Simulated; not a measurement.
## ScF3: rattling a relaxed structure

The cell was found from a structure generator's guess, not taken from experiment.

Level of theory: DFT PBE, scalar-relativistic, plane waves, PAW. Plane waves to 420 eV, a k mesh through Γ of 6×6×4 on the computed 16-atom cell and Gaussian smearing (0.02 eV); no spin polarisation.

The cell below (16 atoms, space group P6_3/mmc (No. 194)) is relaxed within its symmetry.

```
CELL_PARAMETERS angstrom
5.60299 0.00000 0.00000
-2.80149 4.85233 0.00000
0.00000 0.00000 9.87375
ATOMIC_POSITIONS crystal
Sc 0.00000 0.00000 0.50000
Sc 0.00000 0.00000 0.00000
Sc 0.66667 0.33333 0.25000
Sc 0.33333 0.66667 0.75000
F 0.82925 0.65849 0.38106
F 0.82925 0.17075 0.38106
F 0.34151 0.17075 0.38106
F 0.65849 0.82925 0.61894
F 0.17075 0.82925 0.61894
F 0.17075 0.34151 0.61894
F 0.82925 0.65849 0.11894
F 0.82925 0.17075 0.11894
F 0.34151 0.17075 0.11894
F 0.65849 0.82925 0.88106
F 0.17075 0.82925 0.88106
F 0.17075 0.34151 0.88106
```

For the test it was strained at random (σ = 1.5 % a component), the atoms were moved at random (σ = 0.05 Å), and all was relaxed again on a coarse 3×3×2 mesh (in the run’s order of axes) with 0.10 eV smearing, with no symmetry imposed.

Problem. Is the structure stable against such a distortion?

Solution. It doesn't return. The energy falls by 21 meV/atom on that mesh, the volume changes by -10.7 %, and the end has space group P-31c (No. 163) at a loose tolerance. Relaxed again on a 6×6×4 mesh with 0.02 eV smearing, the new structure lies 21 meV/atom below the first (mesh in the axes of the run's cell; the cell below is made exact in the group named). Space group P-31c (No. 163), trigonal, a = 5.342 Å, c = 9.683 Å. Sc on a site of symmetry -3 has 6 F at 2.04 Å; around Sc on a site of symmetry 32 lie 6 F at 2.04 Å; F is surrounded by 2 Sc at 2.04 Å.

```cif
data_structure
_symmetry_space_group_name_H-M 'P-31c'
_symmetry_Int_Tables_number 163
_cell_length_a 5.3417
_cell_length_b 5.3417
_cell_length_c 9.6826
_cell_angle_alpha 90.000
_cell_angle_beta 90.000
_cell_angle_gamma 120.000
_cell_volume 239.27
loop_
_atom_site_label
_atom_site_type_symbol
_atom_site_symmetry_multiplicity
_atom_site_Wyckoff_symbol
_atom_site_fract_x
_atom_site_fract_y
_atom_site_fract_z
_atom_site_occupancy
Sc1 Sc 2 b 0.00000 0.00000 0.50000 1
Sc2 Sc 2 d 0.66667 0.33333 0.25000 1
F1 F 12 i 0.72715 0.66309 0.37730 1
```

Wall times with 16 atoms in the input, where recorded: PBE single point, 5.9 s; PBE cell relaxation (3 runs), 50 s to 3.5 min each. They ran on one thread of Arm Neoverse V2. Launch command: `dft run input.yaml --threads 1 --pin off --max-ram 2560MiB --backend cpu --events-out ev --progress --plain --runs-dir out`. Each time covers all that its run computed. The hosts were shared, so the times are rough. The program was a development build.
